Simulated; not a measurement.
Level of theory: DFT PBE, scalar-relativistic, plane waves, PAW. Cutoff 420 eV, Γ-centred meshes of about 0.25 Å⁻¹ or finer for metals and 0.3 Å⁻¹ for insulators (2π included), Gaussian smearing. No spin polarisation.

All energies are static (0 K, no zero-point motion).

Compare these two cells of Al6W, each relaxed at this level.

A.

```
Al W
1.0
     5.62217    0.00000    0.00000
     0.00000    5.62217    0.00000
     0.00000    0.00000    3.75515
Al W
6 1
Direct
  0.75767 0.75767 0.00000
  0.24233 0.24233 0.00000
  0.24233 0.75767 0.00000
  0.75767 0.24233 0.00000
  0.50000 0.00000 0.50000
  0.00000 0.50000 0.50000
  0.50000 0.50000 0.50000
```

B.

```
Al W
1.0
     3.72315    2.14956    2.31925
    -3.72315    2.14956    2.31925
     0.00000   -4.29912    2.31925
Al W
6 1
Direct
  0.26637 0.15258 0.56726
  0.73363 0.84742 0.43274
  0.43274 0.73363 0.84742
  0.56726 0.26637 0.15258
  0.84742 0.43274 0.73363
  0.15258 0.56726 0.26637
  0.00000 0.00000 0.00000
```

Question: Which form is favoured at zero pressure, and by what margin per atom?

Answer: A is lower, by 41 meV/atom. A has space group P4/mmm (No. 123), 17.0 Å³/atom and no gap on its mesh; B has Al and W ordered on fcc sites, space group R-3 (No. 148), 15.9 Å³/atom and no gap. Counting all near atoms (those within 1.25 times the shortest distance at each site), A has Al 10, W 12 and B has Al 12, W 12. The lower one is the more open, so pressure narrows the difference. Both come from trial cells of a structure search.

Spin–orbit coupling, which can matter for W, is left out. With atoms moved at random, A and B came back.

Wall time of the runs, where recorded: PBE cell relaxation (2 runs, 7 atoms), 15 to 17 s each on one thread; PBE phonon run, 47 s on 3 threads. They ran on Intel Xeon 6975P-C (Granite Rapids). Launch command of the longest: `dft run input.yaml --threads 3 --pin off --max-ram 7680MiB --backend cpu --events-out ev --progress --plain --runs-dir out`. The times give a sense of scale, and aren't a controlled comparison. The hosts were shared, so the times are rough. The program was a development build.
